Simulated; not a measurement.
## Mg6ZrN under compression: one row to predict

The structure comes from a proposed guess, relaxed at this level; another structure or a mixture of phases may lie lower.

Theory: DFT PBE, scalar-relativistic, plane waves, PAW. Cutoff 420 eV, Γ-centred 10×10×1 mesh (16-atom cell), Gaussian smearing of 0.10 eV, no spin polarisation.

```
CELL_PARAMETERS angstrom
3.23407 0.00000 0.00000
0.00000 3.23407 0.00000
0.00000 0.00000 30.97922
ATOMIC_POSITIONS crystal
Mg 0.50000 0.00000 0.60760
Mg 0.00000 0.50000 0.53579
Mg 0.00000 0.50000 0.39240
Mg 0.50000 0.00000 0.46421
Mg 0.00000 0.50000 0.82170
Mg 0.50000 0.00000 0.75091
Mg 0.00000 0.50000 0.67937
Mg 0.00000 0.50000 0.10964
Mg 0.50000 0.00000 0.89036
Mg 0.50000 0.00000 0.17830
Mg 0.00000 0.50000 0.24909
Mg 0.50000 0.00000 0.32063
Zr 0.00000 0.50000 0.96451
Zr 0.50000 0.00000 0.03549
N 0.00000 0.50000 0.03676
N 0.50000 0.00000 0.96324
```

The cell was set to several volumes, with shape and atoms relaxed at each where symmetry leaves them free. Pressure is positive in compression, and energies count from the lowest row. No row has a gap on its mesh.

| row | V (Å³/atom) | P (GPa) | ΔE (meV/atom) |
| --- | --- | --- | --- |
| 1 | 17.821 | 7.70 | 53.6 |
| 2 | 18.429 | 5.46 | 28.5 |
| 3 | 19.036 | ? | ? |
| 4 | 19.644 | 1.54 | 2.7 |
| 5 | 20.251 | 0.00 | 0.0 |
| 6 | 20.859 | -1.33 | 2.6 |
| 7 | 21.466 | -2.43 | 9.7 |
| 8 | 22.276 | -3.39 | 24.5 |

Question: Find B = −V·ΔP/ΔV from rows 4 and 6 and from rows 1 and 2, and from the two its slope B′ and its value B0 at zero pressure.

Answer: Rows 4 and 6 give −(19.644 + 20.859)/2 × (-1.33 − (1.54))/(20.859 − 19.644) = 47.8 GPa at a mean pressure of 0.10 GPa. Rows 1 and 2 give −(17.821 + 18.429)/2 × (5.46 − (7.70))/(18.429 − 17.821) = 66.8 GPa at a mean pressure of 6.58 GPa. So B′ = (66.8 − 47.8)/(6.58 − (0.10)) = 2.93 and B0 = 47.8 − 2.93 × (0.10) = 47.5 GPa. A third-order Birch–Murnaghan fit to all the energies gives B0 = 46.3 GPa and B′ = 4.7.

Question: Estimate the pressure and energy of row 3.

Answer: From row 5, V0 = 20.251 × (1 + (0.00)/47.5) = 20.251 Å³/atom. Murnaghan's form P = (B0/B′)·[(V0/V)^B′ − 1] gives (47.5/2.93) × [(20.251/19.036)^2.93 − 1] = 3.22 GPa; the computed pressure is 3.36 GPa, so the estimate is off by -0.14 GPa. The work of compression from row 4, with the mean of the two pressures, gives ΔE = 2.7 + (3.22 + 1.54)/2 × (19.644 − 19.036)/160.2 × 1000 = 11.7 meV/atom (1 eV/Å³ = 160.2 GPa); the computed value is 11.8 meV/atom.

All volumes keep the k mesh of the relaxed cell. A later test with randomly moved atoms came back to the same energy, though modes that don't fit the test's cell weren't probed.

Wall times with 16 atoms in the input, where recorded: PBE cell relaxation (2 runs), 36 s to 2.3 min each; PBE fixed-volume relaxation (7 runs), 2 to 4.1 min each. They ran on one thread of Intel Xeon Platinum 8375C (Ice Lake). Launch command: `dft run input.yaml --threads 1 --pin off --max-ram 2560MiB --backend cpu --events-out ev --progress --plain --runs-dir out`. The times give a sense of scale, and aren't a controlled comparison. The hosts were shared, so the times are rough. The program was a development build.
